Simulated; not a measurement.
## A series in volume ratio on SbPd

All results are calculated. Plane-wave density functional theory, PAW datasets, Gaussian smearing 0.05 eV: equation of state, the given cell scaled in volume with shape and atoms relaxed at each volume.

The cell before it is scaled or strained (space group F-43m, No. 216):
```
SbPd
1.0
      0.0000     2.9579     2.9579
      2.9579     0.0000     2.9579
      2.9579     2.9579     0.0000
Pd Sb
1 1
Direct
  0.00000 0.00000 0.00000
  0.25000 0.25000 0.25000
```

Settings of every row: paw set soft_2; functional PBEsol; spin treatment none; moment partition spheres; spin axis none; wave cutoff 420 eV; k mesh 10x10x10; symmetry use detected.

Atom hubbard u: 0 on all atoms.

Limits: the cell comes from a prototype or a list of computed structures and needn't be the stable phase.

| row | volume ratio | V (Å³/atom) | energy above given cell (meV per atom) | pressure (GPa) |
| --- | --- | --- | --- | --- |
| 1 | 0.96 | 24.845 | 12.01 | 3.837 |
| 2 | 0.98 | 25.363 | ? | ? |
| 3 | 1 | 25.88 | 0 | 0.027 |
| 4 | 1.02 | 26.398 | 2.53 | -1.562 |
| 5 | 1.04 | 26.916 | 9.91 | -2.963 |

Question: what energy above given cell and pressure should row 2 give?

Worked fit of energy above given cell. Take u = (V_r/V)^(2/3) − 1 with V_r = 26.139 Å³ an atom, which is twice the finite (Eulerian) strain; such expansions in the strain, on which the Birch-Murnaghan equation of state is built, carry the rest volume and the bulk modulus. The shown rows have u = 0.03443, 0.00666, -0.00655, -0.01934. Least squares give energy above given cell = 0.612 − 189.2 × u + 15107.2 × u² meV per atom; a straight line predicts inner rows, each left out in turn, worse (root mean square 6.7 against 0.062 meV per atom). The rows lie off it by 0.00, -0.02, 0.03, -0.01. Its lowest point lies at u = 0.0063, or V = 25.9 Å³ an atom, and the curvature there gives the bulk modulus with shape and atoms relaxed, B = (4/9)(1 + u)² E″(u)/V = 84.1 GPa. The withheld row has u = 0.02029, so the fit gives 0.612 − 189.2 × (0.02029) + 15107.2 × (0.02029)² = 2.99 meV per atom.

The calculation gave 2.93 meV per atom. The fit lies 0.06 meV per atom (2 % of the value, 0.5 % of the column's range) above it; its largest miss of a shown row is 0.03 meV per atom.

Worked fit of pressure. Take u = (V_r/V)^(2/3) − 1 with V_r = 26.139 Å³ an atom, which is twice the finite (Eulerian) strain; such expansions in the strain, on which the Birch-Murnaghan equation of state is built, carry the rest volume and the bulk modulus. The shown rows have u = 0.03443, 0.00666, -0.00655, -0.01934. Least squares give pressure = −0.7921 + 120.235 × u + 412.89 × u² GPa; a straight line predicts inner rows, each left out in turn, worse (root mean square 0.18 against 0.00012 GPa). All shown rows lie on it to the printed digit. The pressure vanishes at u = 0.0064, or V = 25.89 Å³ an atom, and there the bulk modulus with shape and atoms relaxed is B = −V dP/dV = (2/3)(1 + u) dP/du = 84.2 GPa. The withheld row has u = 0.02029, so the fit gives −0.7921 + 120.235 × (0.02029) + 412.89 × (0.02029)² = 1.817 GPa.

The calculation gave 1.818 GPa. The fit lies 0.001 GPa (0.015 % of the column's range) below it, one unit of the last digit.

Cost: 5 of the runs behind this (PBEsol single point; inputs of 2 atoms) needed 1.9 to 11 s of wall time each (median 2.1 s), on 4 threads (processor not recorded). Launch command: `dft run input.yaml --threads 4 --pin off --max-ram 4096MiB --backend cpu --events-out ev --progress --plain --runs-dir out`. The program was a development build.
